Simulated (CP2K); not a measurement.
ZrO2:

```
Zr O
1.0
     4.24377    0.00000    0.00000
    -2.81187    3.17852    0.00000
     0.00000    0.00000    5.43445
Zr O
2 4
Direct
  0.62181 0.37819 0.75000
  0.37819 0.62181 0.25000
  0.00000 0.00000 0.00000
  0.00000 0.00000 0.50000
  0.30686 0.69314 0.75000
  0.69314 0.30686 0.25000
```

The cell was built by a generator and needn't be a form met in nature.

Base run:

* Program: CP2K 2026.2
* Functional: PBE
* Potentials or basis: POTENTIAL_UZH Zr GTH-PBE-q12, O GTH-PBE-q6; DZVP-MOLOPT-PBE-GTH basis
* Density cutoff: 9524 eV
* k mesh: 8 × 8 × 5
* Occupations: fermi-dirac, width 0.05 eV
* Spin: no spin polarisation

Its results: band gap on the k mesh 0.76 eV, direct; pressure -29.0 GPa; largest force 0.955 eV/Å.

The run is repeated on the same cell with these changes: potentials or basis from POTENTIAL_UZH Zr GTH-PBE-q12, O GTH-PBE-q6; DZVP-MOLOPT-PBE-GTH basis to POTENTIAL_UZH Zr GTH-PBE-q12, O GTH-PBE-q6; TZV2P-MOLOPT-PBE-GTH basis; basis sets from Zr DZVP-MOLOPT-PBE-GTH-q12, O DZVP-MOLOPT-PBE-GTH-q6 to Zr TZV2P-MOLOPT-PBE-GTH-q12, O TZV2P-MOLOPT-PBE-GTH-q6. What comes out?

Band gap on the k mesh 0.85 eV, direct; pressure -29.3 GPa; largest force 0.936 eV/Å.

Caveats: the pressure on the cell as given is tens of GPa; an odd mesh through Γ misses points on the zone boundary, where band edges often lie; the basis of atomic orbitals isn't converged, which shifts pressures, moduli and gaps.

Timing: of two timed runs behind this (PBE single point; inputs of 6 atoms), the shorter needed 2 min of wall time and the longer 3.7 min, on one thread of AMD EPYC 9R45 (Zen 5). Launch command: `OMP_NUM_THREADS=1 cp2k.psmp -i zro2_scf.inp -o zro2_scf.out`. The hosts were shared with other jobs, which can slow a run.
